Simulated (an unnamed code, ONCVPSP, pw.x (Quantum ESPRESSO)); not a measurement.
From atom to crystal: ONCV potential for Ir (Z = 77)

Ir (Z = 77), optimised norm-conserving Vanderbilt (ONCV), made with ONCVPSP 4.0.1.1 (patched build) (PBEsol, scalar-relativistic). Core [Kr] 4d10 4f14, reference 5s2 5p6 5d7 6s2. Waves: 5s+6s: rc 1.50 bohr, ncon 3, nbas 7, qcut 9.9 1/bohr, 2 projectors; 5p: rc 1.55 bohr, ncon 5, nbas 9, qcut 8.2 1/bohr, 2 projectors, debl 1.5 Ha; 5d: rc 1.50 bohr, ncon 4, nbas 9, qcut 5.7 1/bohr, 1 projector. Local part: polynomial inside 1.00 bohr (lpopt 4, dvloc0 0 Ha). Core correction: Teter function, fcfact 2.75, rcfact 1.45.

In the p channel the program set the typed energies aside and used -2.011, 0.250 Ha.

Crystal test: diamond Ir in pw.x 7.5, no spin, 8³ k-points, Fermi–Dirac smearing 0.01 Ry, cutoffs 125/500 Ry. The reference is all-electron LAPW (unnamed code) with the same functional, mesh and smearing; V0 and B0 come from Birch–Murnaghan fits to the pressures at five volumes. Errors are pseudo minus all-electron; Δ is the rms difference of the E(V) curves that follow from these fits, minima aligned, over ±6 % about the mean V0. Mesh and smearing are coarse, so the numbers serve the comparison and aren't converged zero-temperature values; the lattice is a test structure that the element need not adopt.

All-electron: a0 = 5.508 Å (V0 = 20.89 Å³/atom), B0 = 204.5 GPa.

Task: How far does the potential miss the all-electron equation of state?

Result: mean pressure error (GPa): -2.98; a0 (Å): 5.481; a0 error (%): -0.49; B0 error (%): +1.3; Δ (meV/atom): 13.8.

```
V (Å³/atom)  P all-electron (GPa)  P pseudo (GPa)
     19.847                 11.88            8.25
     20.370                  5.48            2.22
     20.892                 -0.03           -2.97
     21.414                 -4.78           -7.43
     21.937                 -8.86          -11.26
```

Task: At the middle volume, how do free energy and pressure move when the wave cutoff is lowered (ecutrho kept at four times it)?

Result:

| cutoff (Ry) | shift of F (meV/atom) | shift of P (GPa) |
| --- | --- | --- |
| 56 | +468.4 | -21.89 |
| 75 | +26.1 | -0.65 |
| 100 | +7.1 | -0.21 |

Input at the middle volume:

```
&control
  calculation='scf', prefix='x', pseudo_dir='./', outdir='./tmp', tstress=.true., disk_io='low'
/
&system
  ibrav=0, nat=2, ntyp=1, ecutwfc=125, ecutrho=500, nbnd=27,
  occupations='smearing', smearing='fd', degauss=0.01
/
&electrons
  conv_thr=1e-09, mixing_beta=0.4, electron_maxstep=70
/
ATOMIC_SPECIES
Ir 1.0 Ir.UPF
CELL_PARAMETERS angstrom
  0.00000000 2.75418646 2.75418646
  2.75418646 0.00000000 2.75418646
  2.75418646 2.75418646 0.00000000
ATOMIC_POSITIONS crystal
Ir 0.0000 0.0000 0.0000
Ir 0.2500 0.2500 0.2500
K_POINTS automatic
8 8 8 0 0 0
```

```bash
pw.x < Ir.scf.in > Ir.scf.out
```

Lines of the output:

```
Message from routine setup:
     using ibrav=0 with symmetry is DISCOURAGED, use correct ibrav instead
     lattice parameter (alat)  =       7.3605  a.u.
     unit-cell volume          =     281.9724 (a.u.)^3
     number of electrons       =        34.00
     number of Kohn-Sham states=           27
     kinetic-energy cutoff     =     125.0000  Ry
     charge density cutoff     =     500.0000  Ry
     scf convergence threshold =      1.0E-09
     Exchange-correlation= PBESOL
     number of k points=    29  Fermi-Dirac smearing, width (Ry)=  0.0100
     iteration #  1     ecut=   125.00 Ry     beta= 0.40
     total energy              =    -442.79057024 Ry
     estimated scf accuracy    <       0.03613576 Ry
     iteration #  2     ecut=   125.00 Ry     beta= 0.40
     total energy              =    -442.78865135 Ry
     estimated scf accuracy    <       0.00940156 Ry
     iteration #  3     ecut=   125.00 Ry     beta= 0.40
     total energy              =    -442.78917186 Ry
     estimated scf accuracy    <       0.00025837 Ry
     iteration #  4     ecut=   125.00 Ry     beta= 0.40
     total energy              =    -442.78919992 Ry
     estimated scf accuracy    <       0.00003217 Ry
     iteration #  5     ecut=   125.00 Ry     beta= 0.40
     total energy              =    -442.78920291 Ry
     estimated scf accuracy    <       0.00000232 Ry
     iteration #  6     ecut=   125.00 Ry     beta= 0.40
     total energy              =    -442.78920363 Ry
     estimated scf accuracy    <       0.00000006 Ry
     iteration #  7     ecut=   125.00 Ry     beta= 0.40
     total energy              =    -442.78920365 Ry
     estimated scf accuracy    <          2.4E-09 Ry
     iteration #  8     ecut=   125.00 Ry     beta= 0.40
     the Fermi energy is    15.9016 ev
!    total energy              =    -442.78920366 Ry
     estimated scf accuracy    <          2.9E-10 Ry
     smearing contrib. (-TS)   =      -0.00876851 Ry
     The total energy is F=E-TS. E is the sum of the following terms:
     one-electron contribution =    -173.52383946 Ry
     hartree contribution      =      98.31342454 Ry
     xc contribution           =     -68.45630264 Ry
     ewald contribution        =    -299.11371759 Ry
     convergence has been achieved in   8 iterations
          total   stress  (Ry/bohr**3)                   (kbar)     P=      -29.72
```

The run at the middle volume (29 k-points, 8 iterations) took about 2.7 min on one core of a shared host (Neoverse-N1, 64 threads, 124 GiB, load 57).
